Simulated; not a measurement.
# MgO: a single-point run

Wanted: a converged single-point run for MgO, and a check of what comes out. The structure is shown as the input types it. The cell is built on a prototype (NiAs type) and needn't be the phase found in nature.

Method: density functional or hybrid calculation with the settings of its input, plane waves (as first typed).

2 further runs of the same task are left out: 2 that didn't finish.

## Step 1: The starting structure

It takes space group P6_3/mmc (No. 194, hexagonal). The conventional cell has a = 2.923 Å, b = 2.923 Å, c = 5.092 Å, α = 90.00°, β = 90.00°, γ = 120.00°. Around Mg (site symmetry -3m) lie 6 O at 2.11 Å. O (site symmetry -6m2) is surrounded by 6 Mg at 2.11 Å.

Structure file:

```xyz
4
Lattice="2.9231 0.0000 0.0000 -1.4615 2.5314 0.0000 0.0000 0.0000 5.0921" Properties=species:S:1:pos:R:3 pbc="T T T"
Mg    0.0000    0.0000    0.0000
Mg    0.0000    0.0000    2.5461
O     0.0000    1.6876    1.2730
O     1.4615    0.8438    3.8191
```

## Step 2: The run

File input.yaml:

```yaml
crystal:
  lattice:
    - [2.9230552965, 0.0, 0.0]
    - [-1.4615276482, 2.5314401434, 0.0]
    - [0.0, 0.0, 5.0921016473]
  atoms:
    - { symbol: Mg, position: [0.0, 0.0, 0.0] }
    - { symbol: Mg, position: [0.0, 0.0, 0.5] }
    - { symbol: O, position: [0.3333333333, 0.6666666667, 0.25] }
    - { symbol: O, position: [0.6666666667, 0.3333333333, 0.75] }
kpoints:
  mp_grid: { grid: [9, 9, 4] }
hamiltonian:
  xc: pbe
scf:
  occupations: { method: cold, width: 4 }
  n_extra_bands: 5
output:
  forces: true
  stress: true
  eigenvalues: true
```

Run with:

```console
$ dft run input.yaml --threads 4 --pin off --max-ram 3686MiB --backend cpu --events-out ev --progress --plain --runs-dir out
```

What happens when this is run?

This run ends as converged. Convergence says nothing about whether the input makes sense.

Look at the input: scf.occupations.method is cold; scf.occupations.width is 4. Occupations are smeared over electronvolts, wider than many features of the bands.

To check: delete scf.occupations.width (the default then holds) and set scf.occupations.method to fixed.

Of two timed runs behind this (inputs of 4 atoms), the shorter took 0.51 s of wall time and the longer 0.55 s, on 4 threads of Arm Neoverse V1. Among them: PBE single point, 0.51 s. The hosts were shared with other jobs. The program was a development build.
